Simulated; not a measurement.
**TiC with Sn replacing C — gradients around a point defect**

Defect: Sn replacing C, neutral cell, 54 atoms; a supercell of TiC (rock salt type, Fm-3m) built from a COD entry, with the ions relaxed around the defect (PBE).

Space group Fm-3m (No. 225); a = 12.9558 Å.

```csv
site,Wyckoff,site symmetry,x,y,z
Ti1,32f,.3m,0.3332,0.8332,0.8332
Ti2,24e,4m.m,0.5000,0.0000,0.8126
Ti6,48h,m.m2,0.8326,0.1674,0.0000
Ti27,4a,m-3m,0.0000,0.5000,0.5000
Sn,4b,m-3m,0.5000,0.0000,0.0000
C29,48i,m.m2,0.6672,0.1672,0.0000
C32,32f,.3m,0.8330,0.1670,0.1670
C42,24e,4m.m,0.0000,0.5000,0.3379
```

One atom of each set is listed; the run and its k-mesh use a cell of 54 atoms with edges of 9.16, 9.16, 9.16 Å.

All values are calculated (DFT, r2SCAN, plane waves and PAW, scalar-relativistic, 500 eV cutoff, Γ-centred 3×3×3 k-points, Fermi–Dirac smearing 0.01 eV), not measured.

V_zz is the principal component of the electric field gradient with the largest magnitude, η = (V_xx − V_yy)/V_zz and C_Q = eQV_zz/h.

Moments used: Q(47Ti) = 302.0 mb. A dash for C_Q marks nuclei without such a moment.

Q: List the sites by distance from the defect with their parameters.

A: The run is not spin-polarised.

| site | atoms alike | distance (Å) | V_zz (10²¹ V/m²) | η | C_Q (MHz) |
| --- | --- | --- | --- | --- | --- |
| Sn | 1 | 0.00 | 0.00 | – | – |
| Ti2 | 6 | 2.43 | 0.76 | 0.00 | 5.54 |
| C29 | 12 | 3.06 | -0.31 | 0.82 | – |
| Ti1 | 8 | 3.74 | 0.30 | 0.00 | 2.17 |
| C42 | 6 | 4.38 | -0.58 | 0.00 | – |
| Ti6 | 12 | 4.82 | 1.05 | 0.89 | 7.65 |
| C32 | 8 | 5.29 | -0.041 | 0.00 | – |
| Ti27 | 1 | 6.48 | 0.00 | – | 0 |

In the pure host every site is cubic and has no gradient, so all of these come from the defect and its images; values under about 0.05 can also be noise of the relaxation.

The impurity has 6 Ti at 2.43 Å. Its isomer shift, from the density at the nucleus and a line fitted to measured compounds (rms miss 0.14 mm/s), is 2.77 mm/s against SnO₂, with ΔE_Q = 0.00 mm/s.

The defect repeats with the cell of 54 atoms, so it feels its images. Ti6, C32 and Ti27 lie about as near to a second image as to the first, so V_zz and η there (zeros too) aren't those beside a lone defect. The relaxation keeps the site symmetry m-3m of the start, so the impurity can't leave its site; a start off the site could end lower. With a gap of 0.3 eV on this mesh, small gradients can still move by 0.1 × 10²¹ V/m² or more as the k-mesh gets denser. The cell keeps the host's lattice, and with the defect in it the r2SCAN pressure is 11 GPa. Where η is near 1 the sign of V_zz means little.

The run behind this (54 atoms in its input) took 3.8 min of wall time on one thread of Arm Neoverse V1. Launch command: `dft run input.yaml --threads 1 --pin off --max-ram 3072MiB --backend cpu --events-out ev --progress --plain --runs-dir out`. The machine was shared, so the time is rough. The program was a development build.
